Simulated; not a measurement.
Equation of state of silver, hcp

Method: DFT, PBE, plane waves (420 eV) with PAW, scalar-relativistic.

The cell is scaled uniformly from the relaxed one, with fractional coordinates and shape fixed. Energies are extrapolated to zero smearing, pressures are those at the given smearing. Magnetic state: spin not included.

```json
{"V (Å³/atom)": "15.764", "E − E₀ (meV/atom)": "96.1", "P (GPa)": "16.54"}
{"V (Å³/atom)": "16.480", "E − E₀ (meV/atom)": "38.5", "P (GPa)": "9.48"}
{"V (Å³/atom)": "17.197", "E − E₀ (meV/atom)": "8.6", "P (GPa)": "4.07"}
{"V (Å³/atom)": "17.913", "E − E₀ (meV/atom)": "0.0", "P (GPa)": "-0.07"}
{"V (Å³/atom)": "18.630", "E − E₀ (meV/atom)": "7.7", "P (GPa)": "-3.22"}
{"V (Å³/atom)": "19.346", "E − E₀ (meV/atom)": "27.7", "P (GPa)": "-5.62"}
{"V (Å³/atom)": "20.063", "E − E₀ (meV/atom)": "57.1", "P (GPa)": "-7.43"}
```

(1) Fit a third-order Birch-Murnaghan equation.

Results:

(1) V₀ = 17.90 Å³/atom, B₀ = 91 GPa, B₀′ = 5.7.

Run times: 7 timed runs behind this (PBE equation of state; inputs of 2 atoms) took 5.2 to 9.2 s of wall time each (median 6.4 s), on one thread of Intel Xeon Platinum 8259CL (Skylake/Cascade Lake). The hosts were shared, so the times are rough. The program was a development build.
